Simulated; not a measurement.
## BP (wurtzite): gap against strain (uniaxial along x, other directions held)

Wurtzite BP, relaxed with r2SCAN in a PAW code, then strained (uniaxial along x, other directions held; changes of length per length, axes as in the cell below) with the atoms relaxed again within the symmetry that is left. It is hexagonal, P6_3mc (No. 186); conventional cell a = 3.191 Å, c = 5.295 Å, 11.67 Å³ an atom. Around B lie 4 P at 1.96–1.98 Å; around P lie 4 B at 1.96–1.98 Å. The cell comes from a prototype generator: it can be a known phase or a hypothetical one. Spin polarisation is off.

```
B P
1.0
     3.19081    0.00000    0.00000
    -1.59541    2.76333    0.00000
     0.00000    0.00000    5.29537
B P
2 2
Cartesian
  0.0000 1.8422 0.0023
  1.5954 0.9211 2.6500
  0.0000 1.8422 1.9835
  1.5954 0.9211 4.6312
```

Gaps are the least over each mesh (PBE 12×12×6, r2SCAN 12×12×6, HSE06 6×6×4 when unstrained) and the special points, which keep their unstrained names; stress is the change from the unstrained cell, compression positive.

```tsv
strain (%)	gap, PBE (eV)	gap, r2SCAN (eV)	gap, HSE06 (eV)	edges, HSE06	stress along the strain, r2SCAN (GPa)	energy rise, r2SCAN (meV/atom)
-5.11	0.349	0.482	0.983	Γ → K	+25.33	44.9
0.0	1.038	1.192	1.701	Γ → K	0.00	0.0
+2.0	0.861	1.019	1.564	Γ → M	-8.05	6.0
+2.5	0.785	0.938	1.485	Γ → M	-9.91	9.3
```

**Question.** Estimate the row for a strain of +5.0 %.

**Answer.**
```tsv
strain (%)	gap, PBE (eV)	gap, r2SCAN (eV)	gap, HSE06 (eV)	edges, HSE06	stress along the strain, r2SCAN (GPa)	energy rise, r2SCAN (meV/atom)
+5.0	0.440	0.569	1.124	Γ → M	-18.36	35.2
```

With HSE06 the edges change from Γ → K (indirect) to Γ → M (indirect) between 0.0 and +2.0 %. With r2SCAN the edges change from Γ → K (indirect) to Γ → M (indirect) between 0.0 and +2.0 %. With PBE the edges change from Γ → K (indirect) to Γ → M (indirect) between 0.0 and +2.0 %.

The meshes of the hybrids are coarse, so their gaps aren't converged to the digits shown.

Wall times with 4 atoms in the input: PBE single point (5 runs), 3.8 to 17 s each; r2SCAN single point (5 runs), 8.1 to 34 s each; HSE06 single point (5 runs), 28 s to 3.3 min each. They ran on 2 to 4 threads of Intel Xeon at 2.7 GHz (where recorded). Launch command of the longest: `dft run input.yaml --threads 2 --pin off --max-ram 2211MiB --backend cpu --events-out ev --progress --plain --runs-dir out`. Each time covers all that its run computed. Some hosts were shared with other jobs. The program was a development build.
